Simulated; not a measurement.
# Relaxing InW

Theory: DFT r2SCAN, scalar-relativistic, plane waves, PAW. Cutoff 500 eV, Γ-centred k mesh, Gaussian smearing, no spin polarisation in the final step.

InW was placed on the CuAu (L1_0) structure type (P4/mmm, No. 123), with In in place of Cu, W in place of Au, at a guessed volume.

```
In W
1.0
     3.17901    0.00000    0.00000
     0.00000    3.17901    0.00000
     0.00000    0.00000    4.16677
In W
1 1
Direct
  0.50000 0.50000 0.50000
  0.00000 0.00000 0.00000
```

Cell and atoms relax at zero pressure; the relaxation can't lower the symmetry of the start. After a coarse first stage the cell is made exact in the group found at 0.06 Å.

The zero of energy is the elements' standard structures at the same level; no fitted shifts are applied.

(1) Which crystal results?

(2) What are its volume, energy, density and gap?

Answers

(1) It keeps P4/mmm (No. 123). The result has the CuAu (L1_0) structure. Conventional cell: a = 2.833 Å, c = 4.532 Å. In is coordinated by 4 In at 2.83 Å and 8 W at 3.02 Å; W is coordinated by 4 W at 2.83 Å and 8 In at 3.02 Å.

```xyz
2
Lattice="2.8334 0.0000 0.0000 0.0000 2.8334 0.0000 0.0000 0.0000 4.5322" Properties=species:S:1:pos:R:3 pbc="T T T"
In    1.4167    1.4167    2.2661
W     0.0000    0.0000    0.0000
```

(2) The volume per atom is 18.19 Å³ and the density is 13.63 g/cm³. The energy over the elements is 0.75 eV/atom. The gap on the 20×20×12 mesh is 0 eV (a metal).

The final run used a 20×20×12 mesh on its 2-atom cell and 0.10 eV smearing. The k mesh leaves about 4 meV/atom of noise in metals. Spin–orbit coupling is left out. A structure relaxed within its symmetry needn't be a true minimum. The steps took roughly 3 core-minutes in all.

Hardware used for the timed run behind this: one thread of AMD EPYC 7B13 (Zen 3). The host was shared with other jobs. The program was a development build.
